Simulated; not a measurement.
Input, command and steps of a relaxation.

```yaml
crystal:
  lattice:
    - [5.2102280992, 0.0, 0.0]
    - [0.0, 5.2102280992, 0.0]
    - [0.0, 0.0, 3.4322706749]
  atoms:
    - { symbol: Sr, position: [0.0, 0.5, 0.5] }
    - { symbol: Sr, position: [0.5, 0.0, 0.5] }
    - { symbol: Br, position: [0.0, 0.0, 0.0] }
basis:
  ecutwfc: 420
kpoints:
  mp_grid: { grid: [4, 4, 6] }
hamiltonian:
  xc: pbe
scf:
  occupations: { method: gaussian, width: 0.1 }
  lower_state_search: "off"
output:
  forces: true
  stress: true
  eigenvalues: true
relax:
  adjacent_minimum: "off"
  f_tol: 0.04
  max_steps: 70
  cell: { stress_tol: 0.4 }
```

```bash
dft run input.yaml --threads 1 --pin off --max-ram 2560MiB --backend cpu --events-out ev --progress --plain --runs-dir out
```

Method: DFT PBE, scalar-relativistic, plane waves, PAW.

Of 6 frames 6 are shown, positions in Å and forces in eV/Å; the SCF threshold varies from step to step. Steps run on the plane waves of an earlier cell, with a Pulay correction in the pressure. The basis is chosen afresh for the last frame, the zero of the energies, and at times for earlier ones too; energy and pressure step there, also at an unchanged geometry.

```xyz
3
Lattice="5.2102 0.0000 0.0000 0.0000 5.2102 0.0000 0.0000 0.0000 3.4323" Properties=species:S:1:pos:R:3:forces:R:3 pbc="T T T" step=1 free_energy_over_end_meV_per_atom=217.51 pressure_GPa=6.75
Sr    0.0000    2.6051    1.7161    0.0000    0.0000    0.0000
Sr    2.6051    0.0000    1.7161    0.0000    0.0000    0.0000
Br    0.0000    0.0000    0.0000    0.0000    0.0000    0.0000
3
Lattice="5.3534 0.0000 0.0000 0.0000 5.3534 0.0000 0.0000 0.0000 3.6005" Properties=species:S:1:pos:R:3:forces:R:3 pbc="T T T" step=2 free_energy_over_end_meV_per_atom=104.44 pressure_GPa=3.73
Sr    0.0000    2.6767    1.8002    0.0000    0.0000    0.0000
Sr    2.6767    0.0000    1.8002    0.0000    0.0000    0.0000
Br    0.0000    0.0000    0.0000    0.0000    0.0000    0.0000
3
Lattice="5.4880 0.0000 0.0000 0.0000 5.4880 0.0000 0.0000 0.0000 3.7680" Properties=species:S:1:pos:R:3:forces:R:3 pbc="T T T" step=3 free_energy_over_end_meV_per_atom=38.09 pressure_GPa=2.11
Sr    0.0000    2.7440    1.8840    0.0000    0.0000    0.0000
Sr    2.7440    0.0000    1.8840    0.0000    0.0000    0.0000
Br    0.0000    0.0000    0.0000    0.0000    0.0000    0.0000
3
Lattice="5.7055 0.0000 0.0000 0.0000 5.7055 0.0000 0.0000 0.0000 3.9396" Properties=species:S:1:pos:R:3:forces:R:3 pbc="T T T" step=4 free_energy_over_end_meV_per_atom=2.75 pressure_GPa=0.28
Sr    0.0000    2.8528    1.9698    0.0000    0.0000    0.0000
Sr    2.8528    0.0000    1.9698    0.0000    0.0000    0.0000
Br    0.0000    0.0000    0.0000    0.0000    0.0000    0.0000
3
Lattice="5.7329 0.0000 0.0000 0.0000 5.7329 0.0000 0.0000 0.0000 3.9786" Properties=species:S:1:pos:R:3:forces:R:3 pbc="T T T" step=5 free_energy_over_end_meV_per_atom=1.74 pressure_GPa=0.03
Sr    0.0000    2.8664    1.9893    0.0000    0.0000    0.0000
Sr    2.8664    0.0000    1.9893    0.0000    0.0000    0.0000
Br    0.0000    0.0000    0.0000    0.0000    0.0000    0.0000
3
Lattice="5.7329 0.0000 0.0000 0.0000 5.7329 0.0000 0.0000 0.0000 3.9786" Properties=species:S:1:pos:R:3:forces:R:3 pbc="T T T" step=6 free_energy_over_end_meV_per_atom=0.00 pressure_GPa=0.10
Sr    0.0000    2.8664    1.9893    0.0000    0.0000    0.0000
Sr    2.8664    0.0000    1.9893    0.0000    0.0000    0.0000
Br    0.0000    0.0000    0.0000    0.0000    0.0000    0.0000
```

The start puts this composition into another compound's structure type, which needn't suit it. The cell swells from 31.1 to 43.6 Å³ an atom, so the end can be far from any stable crystal. At the end the space group is P4/mmm (tolerance 0.05 Å).

It took 16 s on 1 thread of Arm Neoverse V2 (shared host), peak memory 0.36 GiB.

The k mesh is coarse. Spin polarisation was left out, and a magnetic state may lie lower.